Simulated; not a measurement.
Relaxed sheet of NbSeS (a trial structure of the 1T type):

```
Nb S Se
1.0
     3.39071    0.00000    0.00000
    -1.69535    2.93644    0.00000
     0.00000    0.00000   32.00000
Nb S Se
1 1 1
Direct
  0.00000 0.00000 0.50225
  0.33333 0.66667 0.54932
  0.66667 0.33333 0.44844
```

Level of theory: DFT PBE+D3(BJ), scalar-relativistic, plane waves, PAW. Settings: cutoff 420 eV, Γ-centred mesh 15×15×1 on the computed 3-atom cell, Gaussian smearing of 0.10 eV; no spin polarisation. The sheet is isolated along c (Coulomb cut-off).

Atoms relax at each strain; stress is positive in compression. Unstrained: gap none (metal or semimetal), thickness 3.228 Å.

(1) How does it respond to strain along x (y held) of -2, +2, +5 %?

Spin polarisation was left out, and a magnetic state may lie lower.

Answers

(1)
```tsv
strain (%)	ΔE (meV/cell)	σxx (N/m)	σyy (N/m)	gap	thickness (Å)
-2	10.6	1.78	0.42	none (metal or semimetal)	3.258
+2	9.6	-1.57	-0.34	none (metal or semimetal)	3.197
+5	60.2	-3.76	-0.82	none (metal or semimetal)	3.154
```

Wall times with 3 atoms in the input, where recorded: PBE+D3(BJ) cell relaxation, 1.7 min; PBE+D3(BJ) relaxation (3 runs), 2.5 to 3.3 min each. They ran on one thread (processor not recorded). Each time covers all that its run computed. The program was a development build.
